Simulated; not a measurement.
Zincblende CsH, relaxed with r2SCAN, was run in a PAW code under altered settings. All numbers are computed, without spin polarisation but where a row says otherwise.

```
CELL_PARAMETERS angstrom
0.00000 3.49517 3.49517
3.49517 0.00000 3.49517
3.49517 3.49517 0.00000
ATOMIC_POSITIONS crystal
Cs 0.00000 0.00000 0.00000
H 0.25000 0.25000 0.25000
```

The base run's other keys:
```yaml
kpoints:
  mp_grid: { grid: [4, 4, 4] }
hamiltonian:
  xc: hse06
scf:
  occupations: { method: fixed }
  n_extra_bands: 4
```

It takes 10 iterations with 1687 plane waves at 420 eV and 8 k points, and leaves a mean stress of 0.00 GPa. The gap over this mesh is 3.781 eV.

Outcomes, with energy and stress as changes against the base:
```
                                    setting    outcome  ΔF (meV/atom)  Δ mean stress (GPa)  gap on the mesh (eV)  iterations
PBE hybrid, exx coeff 1.0, omega 0.2078 1/Å  converged              –                 -0.2                 6.741          15
  PBE hybrid, exx coeff 0.05, omega 0.1 1/Å  converged              –                  0.0                 3.118           9
   PBE hybrid, exx coeff 0.5, omega 0.5 1/Å  converged              –                 -0.1                 3.639          10
                 scf.occupations: cold 0.05  converged            0.0                  0.0                 3.781          10
                       scf.n_extra_bands: 0  converged            0.0                  0.0                 3.781          10
```
A dash marks a value that wasn't obtained or can't be compared. Stress is positive in compression.

- PBE hybrid, exx coeff 1.0, omega 0.2078 1/Å. That is 100 % exact exchange, screened with ω = 0.2078 1/Å, against HSE06's 25 % screened at 0.208 1/Å. The mean stress moves by -0.2 GPa and the gap on the mesh by +2.960 eV (to 6.741). Totals of different functionals aren't comparable.
- PBE hybrid, exx coeff 0.05, omega 0.1 1/Å. That is 5 % exact exchange, screened with ω = 0.1 1/Å, against HSE06's 25 % screened at 0.208 1/Å. The mean stress moves by 0.0 GPa and the gap on the mesh by -0.663 eV (to 3.118). Totals of different functionals aren't comparable. The program warns that on this mesh the truncation of the exchange isn't bounded, so part of the change can be an error of the mesh.
- PBE hybrid, exx coeff 0.5, omega 0.5 1/Å. That is 50 % exact exchange, screened with ω = 0.5 1/Å, against HSE06's 25 % screened at 0.208 1/Å. The mean stress moves by -0.1 GPa and the gap on the mesh by -0.142 eV (to 3.639). Totals of different functionals aren't comparable.

Within 1 meV an atom, 0.1 GPa and 0.005 eV of the base stay: scf.occupations: cold 0.05; scf.n_extra_bands: 0.

The runs are scalar-relativistic, without spin-orbit coupling.

The stress of a hybrid is loosely converged in these runs.

The meshes of the hybrids are coarse, so their gaps aren't converged to the digits shown.

Time and hardware: 6 timed runs behind this (inputs of 2 atoms) took 7.3 to 9.9 s of wall time each (median 7.8 s), on 4 threads (processor not recorded). For example: HSE06 single point, 7.7 s. Launch command: `dft run input.yaml --threads 4 --pin off --max-ram 3686MiB --backend cpu --events-out ev --progress --plain --runs-dir out`. The program was a development build.
